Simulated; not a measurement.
Method: DFT PBE, scalar-relativistic, plane waves, PAW. Cutoff 420 eV, Γ-centred meshes of about 0.25 Å⁻¹ or finer for metals and 0.3 Å⁻¹ for insulators (2π included), Gaussian smearing. No spin polarisation.

All energies are static (0 K, no zero-point motion).

Two relaxed structures of Zr2ZnAs2:

A.

```xyz
10
Lattice="-3.8715 5.1547 2.6720 3.8715 -5.1547 2.6720 3.8715 5.1547 -2.6720" Properties=species:S:1:pos:R:3 pbc="T T T"
Zr    1.3140    3.8861    0.0000
Zr    2.5575    1.2686    2.6720
Zr   -1.3140    3.8861    2.6720
Zr    5.1855    1.2686    0.0000
Zn    0.0000    0.0000    1.3360
Zn    0.0000    0.0000    4.0081
As    1.3725    6.6005    0.0000
As    2.4990   -1.4458    2.6720
As    2.4990    1.4458    0.0000
As    1.3725    3.7090    2.6720
```

B.

```xyz
5
Lattice="-1.8307 1.8307 8.9572 1.8307 -1.8307 8.9572 1.8307 1.8307 -8.9572" Properties=species:S:1:pos:R:3 pbc="T T T"
Zr    0.0000    0.0000   12.3911
Zr    0.0000    0.0000    5.5234
Zn    0.0000    0.0000    0.0000
As    0.0000    0.0000   15.2916
As    0.0000    0.0000    2.6229
```

Question: Which form is favoured at zero pressure, and by what margin per atom?

Answer: A is lower, by 71 meV/atom. A has space group Ibam (No. 72), 21.3 Å³/atom and no gap on its mesh; B has space group I4/mmm (No. 139), 24.0 Å³/atom and no gap. Counting As atoms around Zn and Zr (those within 1.25 times the shortest such distance or 1.15 times the sum of covalent radii; the shortest distance is added where it is long for a bond), A has Zr 5, Zn 4 from 3.2 Å and B has Zr 5, Zn 2. The denser one is the lower, and pressure would at first widen the difference. In A, Zr has 5 As at 2.68–2.72 Å and 2 Zn at 3.15 Å; Zn is surrounded by 2 Zn at 2.67 Å, 4 Zr at 3.15 Å and 4 As at 3.18 Å; As is surrounded by 5 Zr at 2.68–2.72 Å and 2 Zn at 3.18 Å. In B, Zr is surrounded by 4 As at 2.71 Å and 1 As at 2.90 Å; Zn is surrounded by 2 As at 2.62 Å; As has 1 Zn at 2.62 Å, 4 Zr at 2.71 Å and 1 Zr at 2.90 Å. Both come from trial cells of a structure search.

Trial moments fell under 0.15 μB along the way in Ibam and I4/mmm; another start might hold them. Cells relaxed within their symmetry can be saddle points.

Wall time of the runs with 5 to 10 atoms in the input, where recorded: PBE single point (2 runs), 80 s to 3 min each; PBE cell relaxation (2 runs), 10 to 22 min each. They ran on one thread of AMD EPYC (Zen 3). Launch command: `dft run input.yaml --threads 1 --pin off --max-ram 2560MiB --backend cpu --events-out ev --progress --plain --runs-dir out`. The times give a sense of scale, and aren't a controlled comparison. The hosts were shared with other jobs. The program was a development build.
